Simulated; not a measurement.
A series in volume ratio on ZrAs

All results are calculated. Plane-wave density functional theory, PAW datasets, Gaussian smearing 0.05 eV: equation of state, the given cell scaled in volume with shape and atoms relaxed at each volume.

The cell before it is scaled or strained (space group F-43m, No. 216):
```
CELL_PARAMETERS angstrom
0.00000 3.02900 3.02900
3.02900 0.00000 3.02900
3.02900 3.02900 0.00000
ATOMIC_POSITIONS crystal
Zr 0.00000 0.00000 0.00000
As 0.25000 0.25000 0.25000
```

Settings of every row: paw set soft_2; functional PBE; spin treatment none; moment partition spheres; spin axis none; wave cutoff 420 eV; k mesh 10x10x10; symmetry use detected.

Atom hubbard u: 0 on all atoms.

Limits: the cell comes from a prototype or a list of computed structures and needn't be the stable phase.

```
row  volume ratio  V (Å³/atom)  energy above given cell (meV per atom)  pressure (GPa)
  1         0.945       26.263                                   21.38           4.727
  2          0.96        26.68                                   10.97           3.299
  3          0.98       27.236                                    2.61           1.556
  4             1       27.792                                       0          -0.019
  5          1.02       28.347                                    2.58          -1.442
  6          1.04       28.903                                       ?               ?
  7          1.07       29.737                                   28.59          -4.426
  8           1.1       30.571                                   55.52          -5.882
```

Question: what energy above given cell and pressure should row 6 give?

Worked fit of energy above given cell. Take u = (V_r/V)^(2/3) − 1 with V_r = 27.792 Å³ an atom, which is twice the finite (Eulerian) strain; such expansions in the strain, on which the Birch-Murnaghan equation of state is built, carry the rest volume and the bulk modulus. The shown rows have u = 0.03845, 0.0276, 0.01356, 0, -0.0131, -0.04409, -0.06156. Least squares give energy above given cell = 0.003 − 6.13 × u + 14594.3 × u² + 705 × u³ meV per atom; a parabola predicts inner rows, each left out in turn, worse (root mean square 0.025 against 0.012 meV per atom). The rows lie off it by 0.00, 0.00, 0.00, 0.00, -0.01, 0.01, 0.00. Its lowest point lies at u = 0.0002, or V = 27.78 Å³ an atom, and the curvature there gives the bulk modulus with shape and atoms relaxed, B = (4/9)(1 + u)² E″(u)/V = 74.8 GPa. The withheld row has u = -0.02579, so the fit gives 0.003 − 6.13 × (-0.02579) + 14594.3 × (-0.02579)² + 705 × (-0.02579)³ = 9.86 meV per atom.

The calculation gave 9.86 meV per atom. The fit meets it to the printed digit.

Worked fit of pressure. Take u = (V_r/V)^(2/3) − 1 with V_r = 27.792 Å³ an atom, which is twice the finite (Eulerian) strain; such expansions in the strain, on which the Birch-Murnaghan equation of state is built, carry the rest volume and the bulk modulus. The shown rows have u = 0.03845, 0.0276, 0.01356, 0, -0.0131, -0.04409, -0.06156. Least squares give pressure = −0.0194 + 112.258 × u + 285.36 × u² + 142.6 × u³ GPa; a parabola predicts inner rows, each left out in turn, worse (root mean square 0.0046 against 0.00085 GPa). The rows lie off it by 0.000, 0.000, 0.000, 0.000, -0.001, 0.000, 0.000. The pressure vanishes at u = 0.0002, or V = 27.78 Å³ an atom, and there the bulk modulus with shape and atoms relaxed is B = −V dP/dV = (2/3)(1 + u) dP/du = 74.9 GPa. The withheld row has u = -0.02579, so the fit gives −0.0194 + 112.258 × (-0.02579) + 285.36 × (-0.02579)² + 142.6 × (-0.02579)³ = -2.727 GPa.

The calculation gave -2.728 GPa. The fit lies 0.001 GPa (0.0094 % of the column's range) above it, one unit of the last digit.

Run times: 8 of the runs behind this (PBE single point; inputs of 2 atoms) took 1.7 to 18 s of wall time each (median 2 s), on 2 threads of Arm Neoverse V2. Launch command: `dft run input.yaml --threads 2 --pin off --max-ram 2662MiB --backend cpu --events-out ev --progress --plain --runs-dir out`. The hosts were shared with other jobs. The program was a development build.
